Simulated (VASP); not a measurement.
CrN:

```xyz
4
Lattice="2.6065 2.6065 0.0000 -2.6065 2.6065 0.0000 0.0000 0.0000 2.6065" Properties=species:S:1:pos:R:3 pbc="T T T"
Cr    0.0000    0.0000    0.0000
Cr    0.0000    2.6065    0.0000
N     1.3032    1.3032    1.3032
N    -1.3032    1.3032    1.3032
```

The cell comes from a database or a generator and needn't be the stable form of this composition.

Base run:

| Property | Result |
| --- | --- |
| Program | VASP 6.6.1 |
| Functional | r2SCAN |
| Potentials or basis | VASP PAW PBE potentials, release 64 (Cr_pv, N) |
| Cutoff | 520 eV |
| k mesh | 5 × 5 × 7 |
| Occupations | gaussian, width 0.05 eV |
| Spin | collinear spin, antiferromagnetic start |
| Starting moments | [3.0, -3.0, 0.0, 0.0] μB |
| Hubbard terms | Cr d U = 3 eV |

Its results: band gap on the k mesh none (metal or under the smearing width); pressure 9.2 GPa; net moment 0.00 μB per cell; site moments Cr +3.35, -3.35; N +0.00 μB.

**Question.** The run is repeated on the same cell with these changes: hubbard terms from Cr d U = 3 eV to Cr d U = 6 eV. What comes out?

**Answer.** Band gap on the k mesh none (metal or under the smearing width); pressure 23.6 GPa; net moment 0.00 μB per cell; site moments Cr +3.58, -3.58; N +0.00 μB.

Caveats: the PAW data sets were made with another functional, which shifts forces and pressure a little.

Timing: of two timed runs behind this (r2SCAN+U single point; inputs of 4 atoms), the shorter needed 1.8 min of wall time and the longer 3.6 min, on one MPI rank of Intel Xeon 6975P-C (Granite Rapids). Launch command: `mpirun -np 1 vasp_std > vasp.out`. The hosts were shared with other jobs, which can slow a run.
